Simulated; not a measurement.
# SiTe2: LAPW beside PAW

Aim: solve SiTe2 at one geometry with full-potential LAPW, frozen-core PAW and all-electron PAW on datasets made for the crystal, and see where they agree.

Program: an electronic-structure code. Level of theory: DFT PBE, scalar-relativistic. These are calculated values, not measurements.

1 further run of the same task is left out (set aside as unsound or not needed).

### Step 1. The starting structure

The structure is cubic, space group Fm-3m (No. 225). The conventional cell has a = 6.947 Å, b = 6.947 Å, c = 6.947 Å, α = 90.00°, β = 90.00°, γ = 90.00°. Around Si (site symmetry m-3m) lie 8 Te at 3.01 Å. Around Te (site symmetry -43m) lie 4 Si at 3.01 Å.

As a file:

```
CELL_PARAMETERS angstrom
0.00000 3.47353 3.47353
3.47353 0.00000 3.47353
3.47353 3.47353 0.00000
ATOMIC_POSITIONS crystal
Si 0.00000 0.00000 0.00000
Te 0.25000 0.25000 0.25000
Te 0.75000 0.75000 0.75000
```

The cell was relaxed by PAW from a hypothetical start (fluorite type); it needn't be the stable phase of this composition.

Atoms are numbered in the order of the input: Si1, Te2, Te3.

### Step 2. Full-potential LAPW

input.yaml reads:

```yaml
crystal:
  lattice:
    - [0.0, 3.473532693, 3.473532693]
    - [3.473532693, 0.0, 3.473532693]
    - [3.473532693, 3.473532693, 0.0]
  atoms:
    - { symbol: Si, position: [0.0, 0.0, 0.0] }
    - { symbol: Te, position: [0.25, 0.25, 0.25] }
    - { symbol: Te, position: [0.75, 0.75, 0.75] }
kpoints:
  mp_grid: { grid: [10, 10, 10] }
  band_path:
    path:
      - [0.0, 0.0, 0.0]
      - [0.5, 0.0, 0.5]
      - [0.625, 0.25, 0.625]
      - [0.375, 0.375, 0.75]
      - [0.0, 0.0, 0.0]
      - [0.5, 0.5, 0.5]
      - [0.5, 0.25, 0.75]
      - [0.5, 0.0, 0.5]
    npoints: 8
scf:
  occupations: { method: fermi_dirac, width: 0.05 }
hamiltonian:
  xc: pbe
  pseudopotentials: { kind: all_electron, lapw: { basis_error: 0.001 } }
output:
  forces: true
  stress: true
  eigenvalues: true
  populations: true
  dos: { projected: true, de: 0.2, e_range: [-14, 8] }
```

Output:

```text
Si: projections on atomic orbitals take those of the free atom 1s2 2s2 2p6 3s2 3p2, of charge +0.00 (hamiltonian.pseudopotentials.projection_atoms)
Te: projections on atomic orbitals take those of the free atom 1s2 2s2 2p6 3s2 3p6 3d10 4s2 4p6 4d10 5s2 5p4, of charge +0.00 (hamiltonian.pseudopotentials.projection_atoms)
LAPW: plane waves up to 6.256 Å⁻¹, error target 1.0e-3 eV per atom; small_component_spin mean_spin; Si in spheres of 1.330 Å, 12 of its electrons in bands, Dirac shells []; Te in spheres of 1.679 Å, 24 of its electrons in bands, Dirac shells []
Engine: dft
Pseudopotentials: kind: all_electron
Pseudopotential: Si, LAPW, valence charge 12, Koelling and Harmon's equation, gaussian nucleus
Pseudopotential: Te, LAPW, valence charge 24, Koelling and Harmon's equation, gaussian nucleus
Functional definition: PBE
  parameter kappa = 0.804
  parameter beta = 0.06672455060314922
  exchange = pbe_x(kappa = kappa, mu = beta*pi^2/3)
  correlation = pbe_c(beta = beta)
Crystal: 3 atoms, lattice volume = 83.819 Å³
Basis set: ecut = 149.11299550508826 eV, 331 PW (Γ), exchange–correlation at level 2
Bands: 36, of which v1, the nominal top of the filled ones, is band 30 counted from 1 (29 counted from 0)
Symmetry: 48 space group operations
Space group: Fm-3m (ITA 225), of the structure as read, at distance tolerance 4.4e-5 Å
k-points: 47 of 1000
Non-local potential: Si, projectors of the file, none
Non-local potential: Te, projectors of the file, none
Initial density: superposition of atomic densities (chi_scale 0.1, normalization cell, long waves kept (reshape's long-wave potential 0.00 eV rms))
Initial wavefunctions: plane waves of lowest kinetic energy (no species holds an atomic orbital)
Functional: x = pbe(κ = 0.804, μ = 0.2195149727645171), c = pbe(β = 0.06672455060314922)
iter 1 solved again at ethr=1.93e-4 eV; its pass at ethr=1.00e-1 eV (dr2=1.16e-1 eV) is discarded
SCF iter   1: F=—  HF=-377659.731951 eV  |F-HF|=—  |Δ(HF+E_count)|=         —  Δρ=9.40e-3  dr2=1.16e-1  ethr=1.93e-4  ⟨swp⟩=3.0  Hψ=11869  notcnv=0
preconditioner: auto → LDOS  [metal: Δε(μ)=0.030 eV  Ē_g=8.870 eV  σ=0.050 eV  W_gap=0.15  n_scr=26 (ndim 8)  ℏωp=16.2 eV  f_vac=0.060  D(μ)=1.89/eV (n_scr^D=14)  β→1.0]
iter 2 solved again at ethr=4.24e-6 eV; its pass at ethr=1.93e-4 eV (dr2=2.54e-3 eV) is discarded
SCF iter   2: F=—  HF=-377659.702323 eV  |F-HF|=—  |Δ(HF+E_count)|=   2.96e-2  Δρ=1.66e-3  dr2=2.56e-3  ethr=4.24e-6  ⟨swp⟩=2.0  Hψ=8773  notcnv=0
SCF iter   3: F=—  HF=-377659.700654 eV  |F-HF|=—  |Δ(HF+E_count)|=         —  Δρ=3.53e-4  dr2=1.75e-4  ethr=4.24e-6  ⟨swp⟩=2.8  Hψ=5091  notcnv=0
the basis was enlarged: its passes take 4.3 MiB over the memory plan, 1 of 1 planned eigensolver slots
SCF iter   4: F=—  HF=-377659.699506 eV  |F-HF|=—  |Δ(HF+E_count)|=   1.15e-3  Δρ=1.66e-4  dr2=4.55e-5  ethr=2.92e-7  ⟨swp⟩=2.4  Hψ=5019  notcnv=0
SCF iter   5: F=—  HF=-377659.699532 eV  |F-HF|=—  |Δ(HF+E_count)|=   2.64e-5  Δρ=4.21e-5  dr2=3.51e-6  ethr=7.58e-8  ⟨swp⟩=2.9  Hψ=5085  notcnv=0
SCF iter   6: F=—  HF=-377659.699534 eV  |F-HF|=—  |Δ(HF+E_count)|=   1.46e-6  Δρ=9.39e-6  dr2=1.56e-7  ethr=5.85e-9  ⟨swp⟩=3.0  Hψ=5133  notcnv=0
SCF iter   7: F=-377659.699534 eV  HF=-377659.699534 eV  |F-HF|=2.62e-9  |Δ(HF+E_count)|=   1.72e-7  Δρ=1.52e-6  dr2=2.73e-9  ethr=2.59e-10  ⟨swp⟩=3.0  Hψ=5339  notcnv=0
SCF 1 converged in 7 iterations: F = -377659.699534 eV  dr2 = 2.73e-9
NSCF: frozen V_eff on 57 k-points
SCF converged after 7 iterations
Free energy (F): -377659.699534 eV
Harris-Foulkes:  -377659.699534 eV  (|F-HF|=2.62e-9)
Internal energy: -377659.683661 eV  (E = F + TS)
E sigma→0 (E₀):  -377659.691598 eV
Entropy (-TS):   -0.015872 eV (-5.291 meV/atom)
Fermi energy:    10.759838 eV
--- Per-component energies (eV) ---
  E_band       = -2952.941412
  E_kinetic    = 398422.901114
  E_xc         = -10148.282033
  E_electrostatic = -765934.302742  (all electrons and nuclei)
  E_smearing   = -0.015872  (= −TS)
  E_closure    = 0.000000  (closes the sum)
  E_atoms      = -377649.328458  (free atoms, spherical and without spin; not in F)
  Σ components = -377659.699534   (vs F -377659.699534, Δ=0.00e0)
  Basis errors (estimates in eV, not in F): energy 3.3e-4 per atom: plane waves 3.0e-4 (1.7e-4 summed), levels above the bands 1.6e-54, relativity 2.2e-8, radial functions 2.9e-5, core shells 1.2e-10; eigenvalues (radial functions only) 2.0e-6; not estimated: angular momenta, meshes, grids; target (lapw.basis_error) 1.0e-3; muffin-tin radii Si 1.330 Å, Te 1.679 Å
--- Forces (eV/Å), atoms counted from 1 ---
  atom   1  Si    -0.00000000     0.00000000    -0.00000000
  atom   2  Te    -0.00000000     0.00000000    -0.00000000
  atom   3  Te    -0.00000000    -0.00000000    -0.00000000
  max |Σ_I F_I| component: 3.01e-17 eV/Å
--- Stress (GPa, compression-positive) ---
        0.029522      -0.000000       0.000000
       -0.000000       0.029522       0.000000
        0.000000       0.000000       0.029522
  P = ⅓ Tr σ = 0.0295 GPa (0.295 kbar)
--- Band table (eV; the first three rows and the last of 47) ---
  k-point 0: bands = ["-148.9745", "-148.9744", "-124.0874", "-99.0125", "-99.0125", "-99.0125", "-99.0123", "-99.0123", "-99.0123", "-80.1481", "-80.1481", "-80.1481", "-26.3509", "-26.3509", "-26.3410", "-26.3410", "-26.3410", "-26.3294", "-26.3294", "-26.3294", "-26.3155", "-26.3155", "-2.5698", "1.4656", "6.3572", "7.5093", "7.5093", "7.5093", "8.9205", "8.9205", "8.9205", "12.3065", "12.3065", "12.3065", "15.0696", "15.0696"]
  k-point 1: bands = ["-148.9745", "-148.9744", "-124.0874", "-99.0125", "-99.0125", "-99.0125", "-99.0123", "-99.0123", "-99.0123", "-80.1481", "-80.1481", "-80.1481", "-26.3500", "-26.3500", "-26.3407", "-26.3407", "-26.3407", "-26.3297", "-26.3297", "-26.3297", "-26.3163", "-26.3163", "-2.4941", "1.3433", "5.9842", "7.4261", "7.4588", "7.4588", "8.9257", "8.9257", "9.6139", "12.2624", "12.2624", "12.2685", "15.4617", "15.4617"]
  k-point 2: bands = ["-148.9745", "-148.9744", "-124.0874", "-99.0124", "-99.0124", "-99.0124", "-99.0123", "-99.0123", "-99.0123", "-80.1481", "-80.1481", "-80.1481", "-26.3475", "-26.3475", "-26.3399", "-26.3398", "-26.3398", "-26.3305", "-26.3305", "-26.3305", "-26.3189", "-26.3189", "-2.2694", "0.9945", "5.2458", "7.3567", "7.3567", "7.5962", "8.8642", "8.8642", "10.6549", "12.3556", "12.3556", "12.4809", "16.4001", "16.4001"]
  k-point 46: bands = ["-148.9745", "-148.9744", "-124.0874", "-99.0125", "-99.0125", "-99.0124", "-99.0124", "-99.0123", "-99.0123", "-80.1481", "-80.1481", "-80.1481", "-26.3449", "-26.3414", "-26.3394", "-26.3374", "-26.3350", "-26.3348", "-26.3327", "-26.3309", "-26.3251", "-26.3214", "-0.6459", "-0.2668", "2.4186", "5.2917", "7.1595", "8.6460", "9.5230", "11.7497", "12.2870", "12.6068", "14.0225", "14.2921", "17.4023", "17.9936"]
--- Löwdin populations: 3 sites ---
  site symbol       q [e]
     0     Si     14.1105
     1     Te     51.8425
     2     Te     51.8425
  spilling = 0.001733 (of n_electrons = 118.000000)
```

Run time: 23 s. Hardware: 1 thread, shared host.

Read from it: pressure 0.03 GPa; no gap.

At the corners of the path (eV, zero at the Fermi level):

```csv
point,band 27,band 28,band 29,band 30,band 31,band 32,band 33
Γ,-3.25,-3.25,-1.84,-1.84,-1.84,1.55,1.55
X,-5.08,-2.27,0.74,0.74,1.88,1.92,3.67
U,-4.73,-1.21,-1.06,-0.25,1.49,2.52,2.93
K,-4.73,-1.21,-1.06,-0.25,1.49,2.52,2.93
Γ,-3.25,-3.25,-1.84,-1.84,-1.84,1.55,1.55
L,-3.53,-2.63,-2.34,-2.34,0.94,2.99,2.99
W,-2.89,-2.89,-1.09,1.04,1.47,1.66,3.42
X,-5.08,-2.27,0.74,0.74,1.88,1.92,3.67
```

States per cell in windows of 1 eV (zero at the Fermi level; grid of 0.20 eV, so sharp peaks spill over the borders):

```csv
from,to,total,Te 5p,Si 3p,Si 3s
-10,-9,0.25,0.01,0.00,0.00
-9,-8,0.27,0.11,0.00,0.16
-8,-7,0.95,0.30,0.03,0.53
-7,-6,0.59,0.13,0.03,0.33
-6,-5,0.42,0.21,0.08,0.10
-5,-4,1.83,1.28,0.45,0.03
-4,-3,1.96,1.36,0.47,0.03
-3,-2,1.55,1.04,0.33,0.06
-2,-1,1.78,1.31,0.22,0.16
-1,0,2.43,1.77,0.27,0.25
0,1,1.79,1.46,0.12,0.12
1,2,1.16,0.66,0.36,0.00
2,3,2.37,0.73,1.18,0.02
3,4,2.70,0.92,1.45,0.01
4,5,0.27,0.09,0.10,0.00
```

### Step 3. Frozen-core PAW

Changes to input.yaml since step 2:

```diff
@@ -26,3 +26,3 @@
   xc: pbe
-  pseudopotentials: { kind: all_electron, lapw: { basis_error: 0.001 } }
+  pseudopotentials: { kind: paw }
 output:
@@ -31,3 +31,5 @@
   eigenvalues: true
+  efg: { contact_densities: true }
   populations: true
+  bader: true
   dos: { projected: true, de: 0.2, e_range: [-14, 8] }
```

Output, cut to the lines that bear on the results:

```text
Te: output.efg is read without spin–orbit coupling, which moves field gradients at and beside such atoms by some per cent and up to a factor of two; PAW files take it under magnetization.noncollinear and magnetization.spin_orbit
[...]
Pseudopotentials: kind: paw
Pseudopotential: Si, paw, valence charge 4, recommended cutoff 420 eV (normal)
Pseudopotential: Te, paw, valence charge 16, recommended cutoff 420 eV (normal)
[... 1 set-up line as earlier in the session ...]
[...]
Crystal: 3 atoms, lattice volume = 83.819 Å³
Basis set: ecut = 420 eV, 1639 PW (Γ), exchange–correlation on 72×72×72 points (8 copies of the dense FFT grid, shifted against one another)
Bands: 22, of which v1, the nominal top of the filled ones, is band 18 counted from 1 (17 counted from 0)
[... 2 set-up lines as earlier in the session ...]
k-points: 47 of 1000
[...]
  atom   1  Si V_zz =    +0.000000   η = 0.0000   by run symmetry: forbidden
            electrostatic potential = -1360.398799 V   contact ρ = 12828.745395 e/Å³
  atom   2  Te V_zz =    +0.000000   η = 0.0000   by run symmetry: forbidden
            electrostatic potential = -8647.269093 V   contact ρ = 1468779.408625 e/Å³
  atom   3  Te V_zz =    +0.000000   η = 0.0000   by run symmetry: forbidden
            electrostatic potential = -8647.269093 V   contact ρ = 1468779.408625 e/Å³
--- Band table (eV; the first three rows and the last of 47) ---
[... band rows left out ...]
[...]
--- Löwdin populations: 3 sites ---
  site symbol       q [e]
     0     Si      4.1217
     1     Te     15.8357
     2     Te     15.8357
  spilling = 0.005751 (of n_electrons = 36.000000)
--- Bader charges: 3 sites ---
  site symbol  charge [e]  shift [e]
     0     Si      0.3156     0.0000
     1     Te     -0.1578     0.0000
     2     Te     -0.1578     0.0000
  estimated error of the sums over rays = 6.8e-4 e
```

Wall time 21 s (1 thread, shared host).

Result: pressure 0.02 GPa; no gap.

| atom | Bader charge (e) | basin volume (Å³) |
| --- | --- | --- |
| Si1 | +0.32 | 18.63 |
| Te2 | -0.16 | 32.59 |

### Step 4. All-electron PAW on datasets made for the crystal

Changes to input.yaml since step 3:

```diff
@@ -26,3 +26,3 @@
   xc: pbe
-  pseudopotentials: { kind: paw }
+  pseudopotentials: { kind: all_electron, datasets: crystal }
 output:
@@ -32,4 +32 @@
   efg: { contact_densities: true }
-  populations: true
-  bader: true
-  dos: { projected: true, de: 0.2, e_range: [-14, 8] }
```

Output, cut to the lines that bear on the results:

```text
[...]
Te: output.efg is read without spin–orbit coupling, which moves field gradients at and beside such atoms by some per cent and up to a factor of two; PAW files take it under magnetization.noncollinear and magnetization.spin_orbit
[...]
[... 1 set-up line as earlier in the session ...]
Pseudopotential: Si, paw, valence charge 4, recommended cutoff 160 eV (normal), Koelling and Harmon's equation, gaussian nucleus
Pseudopotential: Te, paw, valence charge 16, recommended cutoff 160 eV (normal), Koelling and Harmon's equation, gaussian nucleus
[... 1 set-up line as earlier in the session ...]
[...]
Crystal: 3 atoms, lattice volume = 83.819 Å³
Basis set: ecut = 160 eV, 387 PW (Γ), exchange–correlation on 48×48×48 points (8 copies of the dense FFT grid, shifted against one another)
Bands: 12, of which v1, the nominal top of the filled ones, is band 8 counted from 1 (7 counted from 0)
[... 1 set-up line as earlier in the session ...]
[...]
--- Stress (GPa, compression-positive) ---
        0.025901       0.000000       0.000000
        0.000000       0.025901       0.000000
        0.000000       0.000000       0.025901
  P = ⅓ Tr σ = 0.0259 GPa (0.259 kbar)
  It holds what live shells' own plane waves past their cutoff add
--- PAW observables at the nuclei: V_zz in 10²¹ V/m², potentials from the cell's mean, atoms counted from 1 ---
  atom   1  Si V_zz =    -0.000000   η = 0.0000   by run symmetry: forbidden
            electrostatic potential = -1360.447846 V   contact ρ = 12837.726836 e/Å³
  atom   2  Te V_zz =    +0.000000   η = 0.0000   by run symmetry: forbidden
            electrostatic potential = -8647.253905 V   contact ρ = 1468620.726577 e/Å³
  atom   3  Te V_zz =    +0.000000   η = 0.0000   by run symmetry: forbidden
            electrostatic potential = -8647.253905 V   contact ρ = 1468620.726577 e/Å³
--- Band table (eV; the first three rows and the last of 47) ---
  k-point 0: bands = ["-2.5698", "1.4657", "6.3573", "7.5093", "7.5093", "7.5093", "8.9204", "8.9204", "8.9204", "12.3065"]
[...]
```

Run time: 12 s. Hardware: 1 thread, shared host.

This run gives: pressure 0.03 GPa; no gap.

| atom | contact density (e/Å³) |
| --- | --- |
| Si1 | 12837.73 |
| Te2 | 1468621 |

### Step 5. Comparison

| method | pressure (GPa) | SCF cycles, all passes |
| --- | --- | --- |
| LAPW | 0.03 | 7 |
| PAW | 0.02 | 6 |
| crystal datasets | 0.03 | 8 |

### Step 6. What came out

| quantity | value |
| --- | --- |
| pressure | LAPW 0.03, PAW 0.02, crystal datasets 0.03 GPa |
| gap (LAPW) | none |
| Bader charges (PAW) | Si1 +0.32, Te2 -0.16 e |

What this shows: The pressure is within half a GPa of zero, so the volume is close to equilibrium at this level. There is no gap at this level; the crystal is a metal here. Te 5p carries the largest share, 80 %, of the projected states within 0.3 eV of the Fermi level. The projection holds only the free atom's occupied shells (Si 3s, Si 3p, Te 5s, Te 5p in this range). In pressure, PAW differs from LAPW by -0.01 GPa. Spin-orbit coupling is left out, though the cell holds Te; in elements this heavy it can shift bands and gaps by tenths of an eV.
